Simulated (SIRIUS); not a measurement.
# NbTe2 (P-3m1) in SIRIUS: reference runs

Aim: a first look at NbTe2 with PBE, on the cell as given.

All numbers are computed with SIRIUS 7.10.0; they aren't measurements. Logs are shortened: lines on timing, memory, paths and dates and some standing lists are left out, and cuts for length are marked. The log counts tension as positive stress, the text compression.

**1. The structure**

The structure is trigonal, space group P-3m1 (No. 164). The conventional cell has a = 4.063 Å, b = 4.063 Å, c = 6.554 Å, α = 90.00°, β = 90.00°, γ = 120.00°. Nb (site symmetry -3m) has 6 Te at 2.87 Å as nearest neighbours. Around Te (site symmetry 3m) lie 3 Nb at 2.87 Å.

Measurements of this composition are mostly on another form, of space group No. 12.

**2. Single point, PBE**

The input, sirius.json:

```json
{
  "control": {
    "processing_unit": "cpu",
    "verbosity": 2,
    "num_bands_to_print": 32,
    "print_forces": true,
    "print_stress": true
  },
  "parameters": {
    "electronic_structure_method": "pseudopotential",
    "xc_functionals": ["XC_GGA_X_PBE", "XC_GGA_C_PBE"],
    "gk_cutoff": 9.1,
    "pw_cutoff": 18.2,
    "ngridk": [8, 8, 4],
    "shiftk": [0, 0, 0],
    "smearing": "fermi_dirac",
    "smearing_width": 0.0018374661,
    "num_bands": 32,
    "num_mag_dims": 0,
    "num_dft_iter": 100,
    "energy_tol": 1e-08,
    "density_tol": 1e-06
  },
  "iterative_solver": {
    "type": "davidson",
    "min_tolerance": 1e-09,
    "tolerance_scale": [0.1, 0.25]
  },
  "mixer": {
    "type": "anderson",
    "beta": 0.7,
    "max_history": 8
  },
  "settings": {
    "tol_ne": 1e-10,
    "pseudo_grid_cutoff": 6.5
  },
  "unit_cell": {
    "lattice_vectors": [
      [1.0, 0.0, 0.0],
      [-0.499999998769, 0.866025402436, 0.0],
      [0.0, 0.0, 1.6132075471]
    ],
    "lattice_vectors_scale": 7.6777669678,
    "atom_coordinate_units": "lattice",
    "atom_types": ["Nb", "Te"],
    "atom_files": {
      "Te": "Te.json",
      "Nb": "Nb.json"
    },
    "atoms": {
      "Nb": [
        [0.0, 0.0, 0.0]
      ],
      "Te": [
        [0.3333333333, 0.6666666667, 0.252],
        [0.6666666667, 0.3333333333, 0.748]
      ]
    }
  }
}
```

Potentials or basis: PseudoDojo 0.4.1 PBE standard (scalar relativistic).

The run is started by

```console
$ upf_to_json Te.upf
$ upf_to_json Nb.upf
$ OMP_NUM_THREADS=1 sirius.scf --input=sirius.json --output=out.json --task=0
```

Log:

```text
[info] SIRIUS version : 7.10.0
[info] number of MPI ranks           : 1
[info] MPI grid                      : 1 1
[info] maximum number of OMP threads : 1
[fft] FFT context for density and potential
[fft] =====================================
[fft]   comm size                             : 1
[fft]   plane wave cutoff                     : 18.2
[fft]   grid size                             : 48 48 75   total : 172800
[fft]   grid limits                           : -23 24   -23 24   -37 37
[fft]   number of G-vectors within the cutoff : 32136
[fft]   local number of G-vectors             : 32136
[fft]   number of G-shells                    : 3185
[fft] FFT context for coarse grid
[fft] =====================================
[fft]   comm size                             : 1
[fft]   plane wave cutoff                     : 18.2
[fft]   grid size                             : 48 48 75   total : 172800
[fft]   grid limits                           : -23 24   -23 24   -37 37
[fft]   number of G-vectors within the cutoff : 32136
[fft]   local number of G-vectors             : 32136
[fft]   number of G-shells                    : 3185
[unit cell] lattice vectors
[unit cell]   a1 :       7.6777669678      0.0000000000      0.0000000000
[unit cell]   a2 :      -3.8388834744      6.6491412281      0.0000000000
[unit cell]   a3 :       0.0000000000      0.0000000000     12.3858316173
[unit cell] reciprocal lattice vectors
[unit cell]   b1 :       0.8183610330      0.4724809623     -0.0000000000
[unit cell]   b2 :       0.0000000000      0.9449619269      0.0000000000
[unit cell]   b3 :       0.0000000000     -0.0000000000      0.5072881258
[unit cell] unit cell volume :       632.30360155 [a.u.^3]
[unit cell] 1/sqrt(omega)    :         0.03976831
[unit cell] MT volume        :         0.00000000 ( 0.00%)
[unit cell] IT volume        :       632.30360155 (100.00%)
[unit cell] number of atom types : 2
[unit cell] type id : 0 symbol : Nb mt_radius :  16.790000 num_atoms : 1
[unit cell] type id : 1 symbol : Te mt_radius :  12.930000 num_atoms : 2
[unit cell] total number of atoms : 3
[unit cell] number of symmetry classes : 2
[unit cell] number of PAW atoms : 0
[unit cell] atom id  type id  class id             position                      vector_field
[unit cell] ------------------------------------------------------------------------------------------
[unit cell]      0        0        0      0.00000   0.00000   0.00000      0.00000   0.00000   0.00000
[unit cell]      1        1        1      0.33333   0.66667   0.25200      0.00000   0.00000   0.00000
[unit cell]      2        1        1      0.66667   0.33333   0.74800      0.00000   0.00000   0.00000
[unit cell] atom id         position (Cartesian, a.u.)
[unit cell] ---------------------------------------------
[unit cell]      0       0.000000    0.000000    0.000000
[unit cell]      1       0.000000    4.432761    3.121230
[unit cell]      2       3.838883    2.216380    9.264602
[unit cell] class id : 0 atom id : 0
[unit cell] class id : 1 atom id : 1 2
[unit cell] minimum bond length:     5.421388
[unit cell] total number of pseudo wave-functions: 28
[sym] space group number   : 164
[sym] international symbol : P-3m1
[... 281 lines left out ...]
[find] bands are converged : true
[find] iterative solver converged : false
[find] +------------------------------+
[find] | SCF iteration  10 out of 100|
[find] +------------------------------+
[diagonalize] iterative solver tolerance (occupied, empty): 3.05962e-09 3.05962e-09
[diagonalize] average number of iterations: 4.4
[diagonalize] Lowest band energies
[diagonalize] ik:    0   -1.696817   -0.995374   -0.995374   -0.995255   -0.995255   -0.994670   -0.994670   -0.994597   -0.994597   -0.994257   -0.994229   -0.817170   -0.817170   -0.812904   -0.089879   -0.038977    0.174450    0.248902    0.248902    0.343962    0.343962    0.357029    0.357029    0.361575    0.362095    0.463708    0.463708    0.505358    0.523539    0.612754    0.612754    0.702493
[diagonalize] ik:    1   -1.696806   -0.995361   -0.995357   -0.995266   -0.995237   -0.994682   -0.994678   -0.994593   -0.994587   -0.994247   -0.994218   -0.817448   -0.817227   -0.812821   -0.084887   -0.038425    0.181302    0.242002    0.251356    0.305479    0.323258    0.349215    0.357669    0.373958    0.376588    0.449507    0.461436    0.538621    0.554938    0.603289    0.632292    0.668065
[diagonalize] ik:    2   -1.696781   -0.995331   -0.995329   -0.995279   -0.995193   -0.994698   -0.994688   -0.994599   -0.994569   -0.994220   -0.994193   -0.818117   -0.817362   -0.812620   -0.071410   -0.037319    0.200001    0.229095    0.250962    0.256293    0.303613    0.323096    0.347729    0.380615    0.387080    0.457196    0.466216    0.547569    0.583419    0.603723    0.635920    0.645052
[diagonalize] ik:    3   -1.696756   -0.995346   -0.995307   -0.995244   -0.995148   -0.994696   -0.994691   -0.994627   -0.994555   -0.994193   -0.994168   -0.818784   -0.817497   -0.812417   -0.054438   -0.037350    0.195467    0.228838    0.234214    0.258046    0.285948    0.295623    0.342493    0.376907    0.391001    0.458002    0.477330    0.543928    0.552792    0.591309    0.616468    0.670877
[diagonalize] ik:    4   -1.696745   -0.995358   -0.995298   -0.995223   -0.995130   -0.994690   -0.994676   -0.994658   -0.994549   -0.994182   -0.994158   -0.819059   -0.817553   -0.812333   -0.042318   -0.041431    0.179079    0.234953    0.250330    0.257329    0.261344    0.294978    0.340644    0.374615    0.386586    0.454574    0.482362    0.534531    0.556449    0.587826    0.604071    0.665960
[diagonalize] ...
[diagonalize] ik:   30   -1.696789   -0.995354   -0.995327   -0.995276   -0.995197   -0.994685   -0.994660   -0.994613   -0.994603   -0.994213   -0.994209   -0.817888   -0.817355   -0.812680   -0.064607   -0.052395    0.214384    0.230247    0.253190    0.277352    0.293272    0.308388    0.355485    0.379069    0.408606    0.433657    0.448282    0.581854    0.581998    0.599997    0.614700    0.643206
[diagonalize] ik:   31   -1.696763   -0.995330   -0.995295   -0.995251   -0.995183   -0.994698   -0.994660   -0.994627   -0.994600   -0.994187   -0.994180   -0.818484   -0.817562   -0.812478   -0.051662   -0.046584    0.202084    0.211738    0.255698    0.265024    0.280542    0.305595    0.354192    0.378212    0.393106    0.444730    0.451580    0.555919    0.562202    0.609176    0.624408    0.649554
[diagonalize] ik:   32   -1.696745   -0.995360   -0.995263   -0.995196   -0.995178   -0.994692   -0.994669   -0.994640   -0.994597   -0.994168   -0.994160   -0.818901   -0.817711   -0.812335   -0.045502   -0.037691    0.183386    0.207075    0.249237    0.258568    0.282658    0.301957    0.348979    0.377525    0.384846    0.448010    0.482674    0.528592    0.534890    0.583332    0.633886    0.665333
[diagonalize] ik:   33   -1.696745   -0.995344   -0.995264   -0.995206   -0.995178   -0.994698   -0.994660   -0.994631   -0.994612   -0.994168   -0.994162   -0.818681   -0.817930   -0.812337   -0.042465   -0.041223    0.198661    0.204247    0.246230    0.255193    0.272973    0.289007    0.364127    0.375133    0.380298    0.447685    0.472503    0.564399    0.567035    0.600230    0.613901    0.655382
[diagonalize] ik:   34   -1.696738   -0.995347   -0.995249   -0.995215   -0.995153   -0.994682   -0.994677   -0.994630   -0.994617   -0.994159   -0.994156   -0.818688   -0.818157   -0.812278   -0.040431   -0.036848    0.196149    0.208443    0.231555    0.250985    0.272917    0.282912    0.360694    0.378628    0.379630    0.455026    0.480776    0.550890    0.562915    0.607805    0.610653    0.643065
[find] Charges and magnetic moments
[find] --------------------------------------------------------------------------------
[find] total charge          : 45.000000
[find] Energy
[find] --------------------------------------------------------------------------------
[find] valence_eval_sum               :     -24.99581885
[find] <rho|V^{XC}>                   :     -39.87324096
[find] <rho|E^{XC}>                   :     -62.23774347
[find] <mag|B^{XC}>                   :       0.00000000
[find] <rho|V^{H}>                    :     139.48213058
[find] one-electron contribution      :    -124.60470847 (Ha),    -249.20941694 (Ry)
[find] hartree contribution           :      69.74106529
[find] xc contribution                :     -62.23774347
[find] ewald contribution             :    -154.93049299
[find] PAW contribution               :       0.00000000
[find] smearing (-TS)                 :      -0.00112868
[find] SCF correction                 :       0.00003892
[find] Total energy                   :    -272.03184072 (Ha),    -544.06368145 (Ry)
[find] Free energy (E-TS)             :    -272.03296941 (Ha),    -544.06593881 (Ry)
[find] band gap (eV)                  :       0.00000000
[find] Efermi                         :       0.35302147
[find] iteration : 10, RMS : 5.349073432528e-07, energy difference : -5.172807959752e-09
[find] Hartree energy of density residual : 8.304923552165e-10
[find] bands are converged : true
[find] iterative solver converged : true
[find] converged after 11 SCF iterations!
[find] Charges and magnetic moments
[find] --------------------------------------------------------------------------------
[find] total charge          : 45.000000
[find] Energy
[find] --------------------------------------------------------------------------------
[find] valence_eval_sum               :     -24.99581885
[find] <rho|V^{XC}>                   :     -39.87324096
[find] <rho|E^{XC}>                   :     -62.23774347
[find] <mag|B^{XC}>                   :       0.00000000
[find] <rho|V^{H}>                    :     139.48213058
[find] one-electron contribution      :    -124.60470847 (Ha),    -249.20941694 (Ry)
[find] hartree contribution           :      69.74106529
[find] xc contribution                :     -62.23774347
[find] ewald contribution             :    -154.93049299
[find] PAW contribution               :       0.00000000
[find] smearing (-TS)                 :      -0.00112868
[find] SCF correction                 :       0.00003892
[find] Total energy                   :    -272.03184072 (Ha),    -544.06368145 (Ry)
[find] Free energy (E-TS)             :    -272.03296941 (Ha),    -544.06593881 (Ry)
[find] band gap (eV)                  :       0.00000000
[find] Efermi                         :       0.35302147
[ground_state] === stress tensor components [kbar] ===
[ground_state] === stress_kin ===
[ground_state] -40851.102877    0.000058    0.000000
[ground_state]     0.000058-40851.103004    0.000000
[ground_state]     0.000000    0.000000-41044.803852
[ground_state] === stress_har ===
[ground_state] -13200.462582    0.000019    0.000000
[ground_state]     0.000019-13200.462623    0.000000
[ground_state]     0.000000    0.000000-6049.510105
[ground_state] === stress_ewald ===
[ground_state] 21042.834450   -0.000030    0.000000
[ground_state]    -0.00003021042.834516    0.000000
[ground_state]     0.000000    0.00000030003.306437
[ground_state] === stress_vloc ===
[ground_state] 12106.900893   -0.000017    0.000000
[ground_state]    -0.00001712106.900931   -0.000000
[ground_state]     0.000000   -0.000000-3877.126722
[ground_state] === stress_xc ===
[ground_state] -10096.246700    0.000014   -0.000000
[ground_state]     0.000014-10096.246731    0.000000
[ground_state]    -0.000000    0.000000-10097.726089
[ground_state] === stress_core ===
[ground_state] 16397.465650   -0.000023    0.000000
[ground_state]    -0.00002316397.465701   -0.000000
[ground_state]     0.000000   -0.00000016397.719847
[ground_state] === stress_nonloc ===
[ground_state] 14664.236265   -0.000021    0.000000
[ground_state]    -0.00002114664.236310    0.000000
[ground_state]     0.000000    0.00000014658.374951
[ground_state] === stress_us_nl ===
[ground_state] 14664.236265   -0.000021    0.000000
[ground_state]    -0.00002114664.236310    0.000000
[ground_state]     0.000000    0.00000014658.374951
[ground_state] === stress_total ===
[ground_state]    63.625100   -0.000000    0.000000
[ground_state]    -0.000000   63.625100    0.000000
[ground_state]     0.000000    0.000000   -9.765533
[ground_state] ==== total Forces in Ha/bohr =====
[ground_state] atom:    0, force:       0.0000000      0.0000000      0.0000000
[ground_state] atom:    1, force:       0.0000000      0.0000000      0.0044259
[ground_state] atom:    2, force:      -0.0000000      0.0000000     -0.0044259
[ground_state] ==== ultrasoft contribution from Qij =====
[ground_state] atom:    0, force:       0.0000000      0.0000000      0.0000000
[ground_state] atom:    1, force:       0.0000000      0.0000000      0.0000000
[ground_state] atom:    2, force:       0.0000000      0.0000000      0.0000000
[ground_state] ==== non-local contribution from Beta-projector =====
[ground_state] atom:    0, force:       0.0000000      0.0000000      0.0000000
[ground_state] atom:    1, force:       0.0000000      0.0000000     -0.2141865
[ground_state] atom:    2, force:      -0.0000000      0.0000000      0.2141865
[ground_state] ==== contribution from local potential =====
[ground_state] atom:    0, force:       0.0000000      0.0000000      0.0000000
[ground_state] atom:    1, force:      -0.0000000      0.0000000     -8.9269383
[ground_state] atom:    2, force:       0.0000000      0.0000000      8.9269383
[ground_state] ==== contribution from core density =====
[ground_state] atom:    0, force:       0.0000000      0.0000000      0.0000000
[ground_state] atom:    1, force:       0.0000000      0.0000000      0.0069494
[ground_state] atom:    2, force:      -0.0000000     -0.0000000     -0.0069494
[ground_state] ==== Ewald forces from ions =====
[ground_state] atom:    0, force:       0.0000000      0.0000000      0.0000000
[ground_state] atom:    1, force:      -0.0000000      0.0000000      9.1385883
[ground_state] atom:    2, force:       0.0000000     -0.0000000     -9.1385883
[~DFT_ground_state] local op. applied: 33073
[~DFT_ground_state] evp. work count: 4375.92
[~DFT_ground_state] number of iterative solver steps: 1925
```

Run time: 3.7 min. Hardware: 1 thread of Arm Neoverse V2, shared host; peak memory 0.91 GiB.

Results:

| Property | Result |
| --- | --- |
| Free energy | -7402.3942 eV |
| Pressure | -3.9 GPa |
| Largest force | 0.228 eV/Å |
| Band gap on the k mesh | none (metal or under the smearing width) |

Forces in eV/Å, atoms in the order of the input:
```
Nb   0.000  0.000  0.000
Te   0.000  0.000  0.228
Te   0.000  0.000 -0.228
```

Caveat: this functional lacks dispersion, which binds the layers, so the pressure and a relaxed spacing across them are unreliable.
